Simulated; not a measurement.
Two free-standing sheets computed with an electronic-structure code: TiTe2 (2H monolayer, relaxed with r2SCAN, a = 3.767 Å); ZrS2 (1T monolayer, relaxed with r2SCAN, a = 3.693 Å). Levels count from the vacuum; they are Kohn-Sham or hybrid levels of free sheets, without interface dipoles, strain from stacking or quasiparticle shifts. Simulated, non-magnetic, generated structures, which need not be known phases.

```csv
level,TiTe2 valence top (eV),TiTe2 conduction bottom (eV),ZrS2 valence top (eV),ZrS2 conduction bottom (eV)
PBE,-5.40,-5.15,-6.49,-5.23
r2SCAN,-5.70,-5.14,-6.82,-5.23
HSE06,-5.97,-4.90,-7.13,-5.06
HSE06+SOC,-5.79,-4.88,-7.08,-5.06
PBE0,-6.31,-4.57,-7.48,-4.72
```

(1) Work out the band offsets of the pair with HSE06+SOC.

(2) Which type of alignment is that, and where do carriers collect?

(3) What is the lattice mismatch?

(4) Do the edges of TiTe2 straddle the water redox levels at pH 0, −4.44 and −5.67 eV?

Answers

(1) Valence offset: -5.79 − (-7.08) = 1.29 eV, with TiTe2 on top. Conduction offset: |-4.88 − (-5.06)| = 0.18 eV, with ZrS2 lower.

(2) Type II: holes collect in TiTe2 and electrons in ZrS2, across an interlayer gap of -5.06 − (-5.79) = 0.73 eV. All levels in the table give this type.

(3) (3.693 − 3.767)/3.767 = -2.0 %, so a stack forms a moiré pattern or strains both layers.

(4) The conduction bottom, -4.88 eV, lies 0.44 eV below H⁺/H₂, and the valence top, -5.79 eV, 0.12 eV below O₂/H₂O: no.

Only the levels marked +SOC include spin-orbit coupling.

Where an edge lies off the special points, it is a point of the mesh or the k point where a search put PBE's edge or least direct gap, reused for the other functionals, whose own edges may lie a little apart; PBE's own value is read along its path and can be a few hundredths of an eV high.

The meshes of the hybrids are coarse, so their gaps aren't converged to the digits shown.

For some runs the program warns that the potential is rough where the density is thin, which bears on empty states near the vacuum.

Time and hardware: 14 timed runs behind this (inputs of 3 atoms) took 4.4 s to 1.9 min of wall time each (median 16 s), on 2 threads of AMD EPYC 7R13 (Zen 3), plus one NVIDIA H100 GPU for 10 of the runs. Of these: PBE relaxation (2 runs), 6.7 to 7.6 s each on one NVIDIA H100 GPU, with 2 threads; r2SCAN relaxation (2 runs), 8 to 11 s each on one NVIDIA H100 GPU, with 2 threads; r2SCAN single point (2 runs), 8.4 to 20 s each on 2 threads; HSE06 single point (2 runs), 27 to 30 s each on one NVIDIA H100 GPU, with 2 threads. This isn't a like-for-like benchmark. The hosts were shared with other jobs. The program was a development build.
